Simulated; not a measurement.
# Surface calculation: hcp Ti (10-10), 6 layers

The slab is cut from the hcp crystal, the stable phase, as relaxed on PAW files (16.74 Å³/atom), with 16 Å of vacuum and a dipole correction:

```yaml
crystal:
  lattice:
    - [2.90128, 0.00000, 0.00000]
    - [0.00000, 4.59336, 0.00000]
    - [0.00000, 0.00000, 21.86270]
  atoms:
    - { symbol: Ti, position: [0.75000, 0.75000, 0.36592] }
    - { symbol: Ti, position: [0.25000, 0.25000, 0.40423] }
    - { symbol: Ti, position: [0.25000, 0.75000, 0.48085] }
    - { symbol: Ti, position: [0.75000, 0.25000, 0.51915] }
    - { symbol: Ti, position: [0.75000, 0.75000, 0.59577] }
    - { symbol: Ti, position: [0.25000, 0.25000, 0.63408] }
```

Level of theory: DFT with PBEsol, scalar-relativistic, in the program; a Γ-centred 13×8×1 k mesh, Fermi–Dirac smearing of 0.1 eV, no spin polarisation. LAPW: all electrons, basis error target 1 meV/atom; PAW: frozen-core files, cutoff 420 eV.

The bulk energy comes from a cell in the slab's orientation on a 13×8×7 mesh. The surface energy is (E(slab) − N·E(bulk))/2A at zero smearing, the mean of both faces; thin slabs carry quantum-size effects.

The PAW files were made under PBE.

Question: As cut, the LAPW slab lies 3.731 eV above 6 atoms of bulk. What surface energy is that?

Answer: Over two faces of 13.33 Å² it is 140.0 meV/Å², and times 16.02 J/m² per eV/Å² that gives γ = 2.243 J/m².

| method | γ as cut (J/m²) | γ relaxed (J/m²) | Φ as cut (eV) | Φ relaxed (eV) |
| --- | --- | --- | --- | --- |
| LAPW | 2.243 | 2.200 | 3.89 | 3.93 |
| PAW | 2.242 | 2.200 | 3.89 | 3.93 |

Question: How do the spacings between the planes relax?

Answer: From the bottom face up: d12 -0.1 % of 0.838 Å, d23 -7.6 % of 1.675 Å, d34 +9.4 % of 0.838 Å, d45 -7.6 % of 1.675 Å, d56 -0.1 % of 0.838 Å.

Question: A field of 0.2 V/Å is applied along the normal, atoms held. What follows?

Answer: LAPW finds an induced dipole of 0.1439 e·Å a cell (PAW 0.1437), that is 9.77 Å for 4πα over the area, against 5.69 Å between the outer atoms.

Question: In the relaxed 1×1 cell, replace the outer, then the middle Ti by V, which changes a whole layer. What shift does this Z+1 picture give?

Answer: E(outer) − E(middle) = +0.31 eV by LAPW and +0.31 eV by PAW; a positive value puts the surface line at higher binding energy.

Time and hardware: 12 timed runs behind this (inputs of 4 to 6 atoms) took 6 s to 3.3 min of wall time each (median 96 s), on 2 threads of Arm Neoverse V2. Launch command: `dft run input.yaml --threads 2 --pin off --max-ram 4096MiB --backend cpu --events-out ev --progress --plain --runs-dir out`. The hosts were shared, so the times are rough. The program was a development build.
